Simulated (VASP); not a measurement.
Ge:

```
CELL_PARAMETERS angstrom
1.64356 0.94891 2.13373
-1.64356 0.94891 2.13373
0.00000 -1.89782 2.13373
ATOMIC_POSITIONS crystal
Ge 0.00000 0.00000 0.00000
```

The cell was built by a generator and needn't be a form met in nature.

* Program: VASP 6.6.1
* Task: relaxation of cell and atoms
* Functional: PBE
* Potentials or basis: VASP PAW PBE potentials, release 64 (Ge_d)
* Cutoff: 600 eV
* k mesh: 21 × 21 × 21
* Occupations: gaussian, width 0.1 eV
* Spin: no spin polarisation

At the start: pressure 0.3 GPa; volume 19.97 Å³/atom.

**Question.** Where does the relaxation end?

**Answer.** Over 20 steps the energy falls by 36.7 meV/atom and the volume is 19.59 Å³/atom (-1.9 %); space group Fm-3m (No. 225, to 0.05 Å).

The path:
| step | energy change (eV) | largest force (eV/Å) | pressure (GPa) | volume (Å³) |
| --- | --- | --- | --- | --- |
| 1 | 0.0000 | 0.0000 | 0.32 | 19.97 |
| 2 | -0.0013 | 0.0000 | -0.58 | 20.08 |
| 3 | -0.0031 | 0.0000 | -1.22 | 20.26 |
| 4 | -0.0057 | 0.0000 | -2.08 | 20.60 |
| 5 | -0.0049 | 0.0000 | -4.39 | 21.25 |
| 6 | -0.0067 | 0.0000 | -2.90 | 20.81 |
| 7 | -0.0070 | 0.0000 | -2.94 | 20.82 |
| 8 | -0.0079 | 0.0000 | -3.02 | 20.83 |
| 9 | -0.0096 | 0.0000 | -3.12 | 20.86 |
| 10 | -0.0130 | 0.0000 | -3.28 | 20.91 |
| 11 | -0.0162 | 0.0000 | -3.73 | 21.00 |
| 12 | -0.0208 | 0.0000 | -3.22 | 20.82 |
| 13 | -0.0316 | 0.0000 | -1.43 | 20.28 |
| 14 | -0.0351 | 0.0000 | 1.38 | 19.22 |
| 15 | -0.0366 | 0.0000 | -0.27 | 19.69 |
| 16 | -0.0367 | 0.0000 | -0.38 | 19.62 |
| 17 | -0.0363 | 0.0000 | 0.73 | 19.42 |
| 18 | -0.0367 | 0.0000 | -0.05 | 19.56 |
| 19 | -0.0366 | 0.0000 | 0.49 | 19.53 |
| 20 | -0.0367 | 0.0000 | 0.03 | 19.59 |

Final structure:
```yaml
crystal:
  lattice:
    - [1.51323, 0.87366, 2.46919]
    - [-1.51323, 0.87366, 2.46919]
    - [0.00000, -1.74732, 2.46919]
  atoms:
    - { symbol: Ge, position: [0.00000, 0.00000, 0.00000] }
```

Run time: the PBE cell relaxation behind this took 17 min of wall time on one MPI rank of Intel Xeon Platinum 8488C (Sapphire Rapids). Command: `mpirun -np 1 vasp_std > vasp.out`. The host was shared with other jobs, which can slow a run.
